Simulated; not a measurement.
This input for La3InN in the antiperovskite structure was spoiled on purpose:

```yaml
crystal:
  lattice:
    - [5.1401961811, 0.0, 0.0]
    - [0.0, 5.1401961811, 0.0]
    - [0.0, 0.0, 5.1401961811]
  atoms:
    - { symbol: La, position: [0.0, 0.5, 0.5] }
    - { symbol: La, position: [0.5, 0.0, 0.5] }
    - { symbol: La, position: [0.5, 0.5, 0.0] }
    - { symbol: In, position: [0.0, 0.0, 0.0] }
    - { symbol: "N", position: [0.5, 0.5, 0.5] }
basis:
  ecutwfc: 500
  ecutrho_ratio: 4
kpoints:
  mp_grid: { grid: [6, 6, 6], kspacing: 0.3 }
hamiltonian:
  xc: r2scan
scf:
  occupations: { method: gaussian, width: 0.05 }
  max_iter: 80
output:
  forces: true
  stress: true
```

Launched as:
```sh
dft run input.yaml --threads 4 --pin off --max-ram 8192MiB --backend cpu --events-out ev --progress --plain --runs-dir out
```

What is wrong with it?

Both a mesh and a spacing. Against the sound input: kpoints.mp_grid.kspacing: 0.3 (the cap on iterations is only a precaution).

What the program printed:

```
Error: invalid value for `kpoints.mp_grid.kspacing`: mutually exclusive with `grid` — set one or the other
```

The input was refused before any iteration. Run time: 0.16 s on 4 threads of Arm Neoverse V1, on a shared host, peak memory 0.095 GiB. The run before the change (r²SCAN, 500 eV, 6×6×6 mesh) gave:

| run | P (GPa) | gap on the mesh (eV) | cell moment (μB) | largest force component (eV/Å) |
| --- | --- | --- | --- | --- |
| sound | 0.0 | metal | – | 0.000 |

The start was a prototype's sites filled with these elements; the Crystallography Open Database holds the compound in this structure.

Of that run: The cell is a metal with an odd number of electrons, and spin polarisation wasn't tried.
